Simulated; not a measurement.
A generator proposed this cell of K₂AlVC₆N₆.

Space group Fm-3m (No. 225). a = 10.099 Å, b = 10.099 Å, c = 10.099 Å, α = 90.00°, β = 90.00°, γ = 90.00°
```csv
atom,site,symmetry,x,y,z
K,8c,-43m,0.2500,0.7500,0.7500
Al,4b,m-3m,0.5000,0.0000,0.0000
V,4a,m-3m,0.0000,0.0000,0.0000
C,24e,4m.m,0.1898,0.0000,0.0000
N,24e,4m.m,0.3057,0.0000,0.0000
```

Method: DFT PBE, scalar-relativistic, plane waves, PAW. Settings: cutoff 420 eV, Γ-centred mesh 4×4×4 on the computed 16-atom cell, Gaussian smearing of 0.10 eV; collinear spin from starting moments 0.0 0.0 0.0 2.0 0.0 0.0 0.0 0.0 0.0 0.0 0.0 0.0 0.0 0.0 0.0 0.0 μB.

Energies over the elements count from the elements' standard structures at the same level (N₂ as a molecule), with no fitted energy shifts.

Task: How far from equilibrium is it?

Result: The pressure is 7.8 GPa (it wants to expand), the largest force is 1.97 eV/Å, and the energy is −0.14 eV/atom against the elements. The shortest distance is 1.17 Å.

Task: How much does it gain on relaxing, and where does it end?

Result: Relaxing gains under 0.1 eV/atom (the start's value is from the coarse mesh, so the gain is rough) in 9 ionic steps and ends at −0.19 eV/atom on the finer mesh. The symmetry stays Fm-3m (No. 225). The volume per atom grows by 8.5 %, from 16.1 to 17.5 Å³. The shortest distance goes from 1.17 Å (C–N) to 1.18 Å (C–N). Conventional cell: a = 10.376 Å. K is surrounded by 12 C at 3.71 Å and 12 N at 3.72 Å; around Al lie 6 N at 1.96 Å; around V lie 6 C at 2.04 Å; C is surrounded by 1 N at 1.18 Å, 1 V at 2.04 Å, 4 C at 2.89 Å, 1 Al at 3.14 Å, 4 N at 3.71 Å, 4 K at 3.71 Å and 4 N at 3.82 Å; N is surrounded by 1 C at 1.18 Å, 1 Al at 1.96 Å, 4 N at 2.77 Å, 1 V at 3.23 Å, 4 C at 3.71 Å, 4 K at 3.72 Å and 4 C at 3.82 Å.

The last run used collinear spin, a 6×6×6 mesh for its 16-atom cell and Gaussian smearing of 0.10 eV. No Hubbard U is applied to the open shell of V. The reference form of C is held partly by dispersion forces, which this level lacks. Another magnetic order may lie lower. The relaxation can't lower the symmetry of the start. Symmetry constrained the relaxation, so the result can be a saddle point.

Wall times with 16 atoms in the input, where recorded: PBE single point, 72 s; PBE cell relaxation (2 runs), 4.5 to 6.7 min each. They ran on one thread of Intel Xeon at 2.5 GHz (Skylake/Cascade Lake). Launch command: `dft run input.yaml --threads 1 --pin off --max-ram 2560MiB --backend cpu --events-out ev --progress --plain --runs-dir out`. Each time covers all that its run computed. The hosts were shared, and the program was a development build.
